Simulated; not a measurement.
# Stability checks on a candidate for Sn2GeO3

It was reached by relaxing an invented guess, and it needn't be the stable form of this composition.

Theory: DFT PBE, scalar-relativistic, plane waves, PAW. The final run on the 12-atom cell used 420 eV, a Γ-centred 8×2×8 mesh, 0.02 eV smearing and no spin polarisation.

```cif
data_structure
_symmetry_space_group_name_H-M 'P 1'
_symmetry_Int_Tables_number 1
_cell_length_a 3.4979
_cell_length_b 14.8982
_cell_length_c 4.1886
_cell_angle_alpha 90.000
_cell_angle_beta 90.000
_cell_angle_gamma 90.000
_cell_volume 218.27
loop_
_atom_site_label
_atom_site_type_symbol
_atom_site_fract_x
_atom_site_fract_y
_atom_site_fract_z
_atom_site_occupancy
Sn1 Sn 0.00000 0.90305 0.00702 1
Sn2 Sn 0.00000 0.25283 0.00799 1
Sn3 Sn 0.50000 0.09695 0.50702 1
Sn4 Sn 0.50000 0.74717 0.50799 1
Ge1 Ge 0.00000 0.56765 0.92737 1
Ge2 Ge 0.50000 0.43235 0.42738 1
O1 O 0.00000 0.83655 0.50704 1
O2 O 0.00000 0.18622 0.50667 1
O3 O 0.00000 0.49922 0.54385 1
O4 O 0.50000 0.81378 0.00667 1
O5 O 0.50000 0.16345 0.00704 1
O6 O 0.50000 0.50078 0.04385 1
```

The zero of energy is the elements' standard structures at the same level (O₂ as a molecule); no fitted shifts are applied. The references include grey tin.

Question: These tests were run: energy against the elements; random kick, then relaxation without symmetry; phonons on a 2×1×2 q mesh. What do they show?

Answer:

| test | result |
| --- | --- |
| energy against the elements | −1.189 eV/atom |
| random kick, then relaxation without symmetry | returns |
| phonons on a 2×1×2 q mesh | no imaginary mode on the mesh, but the interpolation dips to 39i cm⁻¹ between its points |

It fails none of these tests outright. Whether a mixture of other phases lies lower isn't tested here. Undecided within the accuracy: phonons on a 2×1×2 q mesh.

No dispersion correction is applied, so the spacing and binding between layers, chains or molecules are poorly described. The kick test ran on a coarse mesh. The run for the phonons used an 8×2×8 k mesh.

Wall time of the runs, where recorded: PBE single point (12 atoms), 5.6 s; PBE cell relaxation (12 atoms), 27 s; PBE phonon run, 36 min. They ran on 4 threads of Intel Xeon Platinum 8488C (Sapphire Rapids). Launch command: `dft run input.yaml --threads 4 --pin off --max-ram 8192MiB --backend cpu --events-out ev --progress --plain --runs-dir out`. The times give a sense of scale, and aren't a controlled comparison. The hosts were shared with other jobs. The program was a development build.
